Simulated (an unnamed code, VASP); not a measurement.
AlAu2 in VASP and in the unnamed code

```
Al Au
1.0
     4.05623    0.00000    0.00000
     0.00000    4.05623    0.00000
     0.00000    0.00000    6.59754
Al Au
2 4
Direct
  0.00000 0.50000 0.71874
  0.50000 0.00000 0.28126
  0.00000 0.00000 0.00000
  0.50000 0.50000 0.00000
  0.00000 0.50000 0.34081
  0.50000 0.00000 0.65919
```

Alike in both runs: functional PBE; k mesh 4 × 4 × 4; occupations gaussian, width 0.1 eV; no spin polarisation.

The unnamed code relaxed the structure, and its values are those at the end. VASP's run is a single point on that final structure, the one shown.

|  | VASP | unnamed code |
| --- | --- | --- |
| version | VASP 6.6.1 | unnamed code |
| potentials or method | VASP PAW PBE potentials, release 64 (Al, Au) | scalar-relativistic, plane waves, PAW |
| plane-wave cutoff (eV) | 520 | 420 |
| valence electrons in the cell | 50 | 82 |

```csv
,VASP,unnamed code,unnamed code less VASP
gap on the k mesh at the Fermi level (eV),none,none,-
pressure (GPa),-0.2,0.0,+0.20
rms of the force components (eV/Å),0.004,0.006,+0.0025
```

A gap of «none» marks a metal or a gap that the smearing closes. The two sets of potentials don't hold the same shells in valence.

Caveats: the k mesh is coarse (spacing up to 0.39 Å⁻¹), so the values aren't converged. Spin-orbit coupling is left out, which matters for the levels of Au.

Time and hardware:

|  | VASP | unnamed code |
| --- | --- | --- |
| wall time | not given | 24 s |
| run on | 1 core | 1 thread |
| processor | Intel Xeon 6975P-C (Granite Rapids) | Intel Xeon Platinum 8581C (Emerald Rapids) |
| launch command | `mpirun -np 1 vasp_std > vasp.out` | `dft run input.yaml --threads 1 --pin off --max-ram 2560MiB --backend cpu --events-out ev --progress --plain --runs-dir out` |

Each time is that of a single run on a shared host, so it is rough. The unnamed code's time covers its whole relaxation, of 7 steps. The unnamed code was a development build.
